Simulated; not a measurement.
Calculated ¹¹⁵In NMR of the central transition for In2O3 under strain

Cell: an entry of the Crystallography Open Database (COD), relaxed with PBE at fixed cell and then changed (z compressed by 1 %, ions relaxed).

```xyz
10
Lattice="2.7435 1.5840 4.7883 -2.7435 1.5840 4.7883 0.0000 -3.1679 4.7883" Properties=species:S:1:pos:R:3 pbc="T T T"
In    0.0000    0.0000    5.1502
In    0.0000    0.0000    2.0323
In    0.0000    0.0000    9.2147
In    0.0000    0.0000   12.3326
O    -1.1209    1.5840    8.3795
O    -0.8113   -1.7627    8.3795
O     1.9322    0.1788    8.3795
O     1.1209   -1.5840    5.9854
O     0.8113    1.7627    5.9854
O    -1.9322   -0.1788    5.9854
```

Atom numbers follow the list; atoms alike are taken as one site, whose name carries the number of the first.

Level of theory: DFT, PBE, plane waves and PAW, scalar-relativistic, 420 eV cutoff, Γ-centred 7×7×7 k-points, Fermi–Dirac smearing 0.02 eV.

¹¹⁵In has I = 9/2 and Q = 772.0 mb (Pyykkö 2018); at 21.1 T its Larmor frequency is ν₀ = 198.0 MHz (from the bare nuclear moment; shielding lowers the observed one by a per cent or two). Only the quadrupole interaction is simulated: positions count from each site's isotropic chemical shift, and shift anisotropy, dipolar and J coupling are left out.

Simulated pattern of one In site (static powder, Gaussian broadening 20 kHz):

(offset (kHz), height): (-256.2, 1), (-245.6, 18), (-235.1, 71), (-224.6, 100), (-214.0, 78), (-203.5, 59), (-193.0, 50), (-182.5, 44), (-171.9, 41), (-161.4, 38), (-150.9, 36), (-140.3, 34), (-129.8, 33), (-119.3, 32), (-108.7, 31), (-98.2, 30), (-87.7, 30), (-77.2, 29), (-66.6, 29), (-56.1, 29), (-45.6, 28), (-35.0, 28), (-24.5, 28), (-14.0, 28), (-3.5, 26), (7.1, 23), (17.6, 23), (28.1, 23), (38.7, 24), (49.2, 25), (59.7, 27), (70.3, 29), (80.8, 31), (91.3, 35), (101.8, 42), (112.4, 55), (122.9, 71), (133.4, 50), (144.0, 12), (154.5, 1)

(1) Which |C_Q| and η does the pattern imply?

Results:

(1) The pattern spans 363 kHz before broadening and its centre of gravity is at -69.7 kHz, which fixes P_Q; the places of the horns and steps fix η. That gives P_Q = 99.7 MHz, |C_Q| = 99.7 MHz and η = 0.00. The sign of C_Q can't be read from the pattern.

An axis of threefold or higher order runs through In, so V_zz lies along it and η is zero.

Without spin–orbit coupling (the program notes it for In) the gradients can shift by some per cent, and by up to a factor of two, as the program warns. At this changed cell the PBE pressure is 10 GPa.

Time and hardware: the run behind this (10 atoms in its input) took 12 s on 4 threads of Arm Neoverse V2, with a peak memory of 0.64 GiB. Command: `dft run input.yaml --threads 4 --pin off --max-ram 8192MiB --backend cpu --events-out ev --progress --plain --runs-dir out`. The host was shared, and the program was a development build.
